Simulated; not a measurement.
Pb2Cl: before and after

The calculation used DFT PBE, scalar-relativistic, plane waves, PAW. All cells share a 420 eV cutoff and Γ-centred k meshes spaced at most 0.3 Å⁻¹ (0.19 for metals, 2π included).

The start was the cubic Laves (C15) type (Fd-3m, No. 227), relaxed within its symmetry. A cell of 6 atoms (1 times the primitive one) was then disturbed at random, relaxed without symmetry and relaxed once more on a fine mesh. The k mesh leaves about 4 meV/atom of noise in metals. Spin–orbit coupling is left out.

Before:

```
Pb Cl
1.0
     0.00000    4.58499    4.58499
     4.58499    0.00000    4.58499
     4.58499    4.58499    0.00000
Pb Cl
4 2
Cartesian
  1.1462 1.1462 1.1462
  1.1462 3.4387 3.4387
  3.4387 3.4387 1.1462
  3.4387 1.1462 3.4387
  4.5850 4.5850 4.5850
  6.8775 6.8775 6.8775
```

After:

Space group C2 (No. 5). a = 9.849 Å, b = 6.157 Å, c = 7.096 Å, α = 90.00°, β = 116.88°, γ = 90.00°
```csv
atom,site,symmetry,x,y,z
Pb,4c,1,0.8280,0.7263,0.4817
Pb,2b,2,0.0000,0.2178,0.5000
Pb,2a,2,0.0000,0.7838,0.0000
Cl,4c,1,0.6627,0.6480,0.9616
```

**Question.** Is this a distortion of the same structure or a reconstruction, and what lowers the energy?

**Answer.** A reconstruction, from Fd-3m (No. 227) to C2 (No. 5). Cl–Pb bonds form, at 2.84 Å.

**Question.** What does it gain?

**Answer.** 352 meV/atom, with the volume going from 32.13 to 31.98 Å³/atom. Against the elements the energy goes from -0.08 to -0.43 eV/atom.

Cost: 4 runs of about 18 core-minutes in all, on Intel Xeon 6975P-C (Granite Rapids) (shared hosts).